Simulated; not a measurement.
# How far is PAW off for EuSe?

```yaml
crystal:
  lattice:
    - [0.00000, 3.40730, 3.40730]
    - [3.40730, 0.00000, 3.40730]
    - [3.40730, 3.40730, 0.00000]
  atoms:
    - { symbol: Eu, position: [0.00000, 0.00000, 0.00000] }
    - { symbol: Se, position: [0.25000, 0.25000, 0.25000] }
```

Atoms are numbered in the order listed.

The cell was built from the zincblende type and relaxed in the same program, and has space group F-43m; it needn't be a known or the stable phase.

Where the f shell is localised, expect the real compound to differ from this run without U.

The magnetic state is the one reached from the start moments; no search over orders was made, so it needn't be the ground state.

Spin–orbit coupling is left out, though it moves levels of the heavy atoms by tenths of an eV or more.

Levels of theory: DFT, PBE, PAW with the program's default frozen-core files, scalar-relativistic; DFT, PBE, all-electron PAW with datasets made for the crystal, scalar-relativistic; DFT, PBE, all-electron LAPW, scalar-relativistic.

For PAW: a Γ-centred 11×11×11 k mesh, Fermi–Dirac smearing of 0.05 eV, cutoff 420 eV, spin-polarised from start moments Eu1 7 μB. The crystal-made all-electron datasets (AE datasets) take a cutoff of 260 eV at this cell. LAPW targets a basis error of 0.5 meV/atom. The runs share mesh, smearing and spin set-up. Plane-wave (PAW) pressures include the program's estimate of the Pulay term.

Stress and pressure are positive in compression.

Levels count from the top of the valence band.

```
                              quantity     PAW  AE datasets    LAPW
                        pressure (GPa)   -0.01         0.04    0.05
                         band gap (eV)   0.220        0.224   0.224
               moment of the cell (μB)   6.998        6.998   6.998
highest filled spin-up level at K (eV)  -0.034       -0.035  -0.034
  lowest empty spin-up level at K (eV)   0.557        0.564   0.564
highest filled spin-up level at Γ (eV)  -0.073       -0.074  -0.074
  lowest empty spin-up level at Γ (eV)   0.392        0.393   0.393
highest filled spin-up level at U (eV)  -0.034       -0.035  -0.034
  lowest empty spin-up level at U (eV)   0.557        0.564   0.564
```

Timing: 3 timed runs behind this (inputs of 2 atoms) took 71 s to 3.1 min of wall time each, on one thread (processor not recorded). The program was a development build.
